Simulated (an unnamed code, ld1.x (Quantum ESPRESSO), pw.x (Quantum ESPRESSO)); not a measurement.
lead: does the PAW potential hold in the solid?

| Item | Value |
| --- | --- |
| Element | lead (Pb) |
| Generator | ld1.x (Quantum ESPRESSO) 7.5 |
| Type | PAW |
| Functional | PBE |
| Relativity | scalar-relativistic |
| Frozen core | [Xe] 4f14 |
| Valence charge | 14 |
| Reference configuration | 5d10 6s1.75 6p2.25 |
| Partial waves | 6s (bound): rcut 1.90, rcutus 2.30 bohr; 6s channel at 0.45 Ry: rcut 1.90, rcutus 2.30 bohr; 6p (bound): rcut 2.05, rcutus 2.30 bohr; 6p channel at 0.1 Ry: rcut 2.05, rcutus 2.30 bohr; 5d (bound): rcut 1.10, rcutus 1.50 bohr; 5d channel at 0.6 Ry: rcut 1.10, rcutus 1.50 bohr |
| Local potential | all-electron potential smoothed inside 1.45 bohr (lloc = -1) |
| Core correction | a·sin(br)/r model core inside 0.75 bohr |
| Augmentation charge | PSQ, radius 1.20 bohr |

Atomic tests: ghost test: ghost states, extra bound levels that the all-electron valence spectrum of the same l lacks: s at -265.1 eV, p at -43.9 eV (d not tested); a true bound ghost makes a file unfit for plane-wave use (spherical-Bessel basis up to 400 Ry, 20 bohr box); configuration tests: test run stopped at test 2 of 7 (negative rho); lowest eigenvalue of the overlap operator: -18.63 (d channel); it is negative, so in a basis up to 400 Ry S is not positive definite.

Crystal test: bcc Pb in pw.x 7.5, no spin, 12³ k-points, Fermi–Dirac smearing 0.01 Ry, cutoffs 40/440 Ry. The lattice is a test structure that the element need not adopt, and mesh and smearing are coarse.

pw.x input:

```
&control
  calculation='scf', prefix='x', pseudo_dir='./', outdir='./tmp', tstress=.true., disk_io='none'
/
&system
  ibrav=0, nat=1, ntyp=1, ecutwfc=40, ecutrho=440, nbnd=15,
  occupations='smearing', smearing='fd', degauss=0.01
/
&electrons
  conv_thr=1e-09, mixing_beta=0.4, electron_maxstep=70
/
ATOMIC_SPECIES
Pb 1.0 Pb.UPF
CELL_PARAMETERS angstrom
  -2.00077054 2.00077054 2.00077054
  2.00077054 -2.00077054 2.00077054
  2.00077054 2.00077054 -2.00077054
ATOMIC_POSITIONS crystal
Pb 0.0000 0.0000 0.0000
K_POINTS automatic
12 12 12 0 0 0
```

```bash
pw.x < Pb.scf.in > Pb.scf.out
```

Q: How does the run end?

A: Failed (cdiaghg: S matrix not positive definite). The atomic test gives a lowest overlap eigenvalue of -18.63 in the d channel. Note: ghost states, extra bound levels that the all-electron valence spectrum of the same l lacks: s at -265.1 eV, p at -43.9 eV (d not tested). A true bound ghost makes a file unfit for plane-wave use. Its overlap operator is not positive definite. Atomic configuration tests: test run stopped at test 2 of 7 (negative rho). The log shows:

```
Message from routine setup:
     using ibrav=0 with symmetry is DISCOURAGED, use correct ibrav instead
     lattice parameter (alat)  =       6.5487  a.u.
     unit-cell volume          =     216.1964 (a.u.)^3
     number of electrons       =        14.00
     number of Kohn-Sham states=           15
     kinetic-energy cutoff     =      40.0000  Ry
     charge density cutoff     =     440.0000  Ry
     scf convergence threshold =      1.0E-09
     Exchange-correlation= SLA  PW   PBX  PBC
     number of k points=    72  Fermi-Dirac smearing, width (Ry)=  0.0100
     iteration #  1     ecut=    40.00 Ry     beta= 0.40
     Error in routine cdiaghg (54):
     S matrix not positive definite
```
